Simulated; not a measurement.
Start of a relaxation of Ca3TlRh:

```cif
data_structure
_symmetry_space_group_name_H-M 'P-1'
_symmetry_Int_Tables_number 2
_cell_length_a 5.0039
_cell_length_b 5.1968
_cell_length_c 5.3764
_cell_angle_alpha 62.452
_cell_angle_beta 71.856
_cell_angle_gamma 78.769
_cell_volume 117.58
loop_
_atom_site_label
_atom_site_type_symbol
_atom_site_symmetry_multiplicity
_atom_site_Wyckoff_symbol
_atom_site_fract_x
_atom_site_fract_y
_atom_site_fract_z
_atom_site_occupancy
Ca1 Ca 2 i 0.18402 0.50335 0.23397 1
Ca2 Ca 1 h 0.50000 0.50000 0.50000 1
Tl1 Tl 1 b 0.00000 0.00000 0.50000 1
Rh1 Rh 1 d 0.50000 0.00000 0.00000 1
```

Theory: DFT PBE, scalar-relativistic, plane waves, PAW. Cutoff 420 eV, Gaussian smearing, Γ-centred meshes. Cell and atoms relax first on a coarse mesh, the cell is then made exact in the group found at 0.06 to 0.08 Å, and last on a converged mesh; the steps can't lower the symmetry of their start. No spin polarisation.

A guess keeps its type if space group and coordination stay and the shape of the cell changes little (axis ratios within about 15 %, angles within 6°); the volume may change.

Question: Does this structure survive the relaxation?

Answer: It doesn't keep its type. The symmetry stays P-1 (No. 2). The volume per atom grows by 25.2 %, from 23.5 to 29.4 Å³. The shortest distance goes from 2.43 Å (Ca–Ca) to 2.75 Å (Ca–Rh). Counting neighbours within 15 % of an atom's shortest distance, the start has Ca 2/4, Rh 6, Tl 2 and the end Ca 3/4, Rh 6, Tl 8. In detail, at the end Ca on a site of symmetry 1 is surrounded by 1 Rh at 2.75 Å, 1 Rh at 2.95 Å, 1 Tl at 3.10 Å, 1 Tl at 3.36 Å, 5 Ca at 3.45–3.73 Å and 1 Tl at 3.82 Å; around Tl lie 2 Ca at 3.10 Å, 4 Ca at 3.29–3.36 Å, 2 Rh at 3.48 Å and 2 Ca at 3.82 Å; Rh is surrounded by 2 Ca at 2.75 Å, 4 Ca at 2.95–2.96 Å and 2 Tl at 3.48 Å; 1 more site not described.

```
Ca Tl Rh
1.0
     4.43477    0.00000    0.00000
    -1.67603    5.67817    0.00000
    -2.12594   -1.96190    5.84670
Ca Tl Rh
3 1 1
Cartesian
  -0.6515 4.8892 1.1395
  1.2843 -1.1729 4.7072
  -1.9010 1.8581 2.9233
  1.3794 2.8391 0.0000
  -1.0630 -0.9809 2.9233
```

The zero of energy is the elements' standard structures at the same level; no fitted shifts are applied.

Question: At what energy does it end?

Answer: −0.23 eV/atom.

The last run used an 8×6×6 mesh (in the run's order of axes) for its 5-atom cell and Gaussian smearing of 0.10 eV. Spin–orbit coupling, which can matter for Tl, is left out. Symmetry constrained the relaxation, so the result can be a saddle point. Another cell of the same search, in P6_3/m, lies 108 meV/atom lower, so this cell isn't the stable form at this level.

In counts of neighbours, a slash parts the counts of unlike sites.

Wall time of the runs, where recorded: PBE single point (5 atoms), 57 s; PBE cell relaxation (3 runs, 5 to 10 atoms), 3 to 8 min each. They ran on one thread of Intel Xeon at 2.7 GHz. Launch command: `dft run input.yaml --threads 1 --pin off --max-ram 2560MiB --backend cpu --events-out ev --progress --plain --runs-dir out`. Each time covers all that its run computed. The hosts were shared with other jobs. The program was a development build.
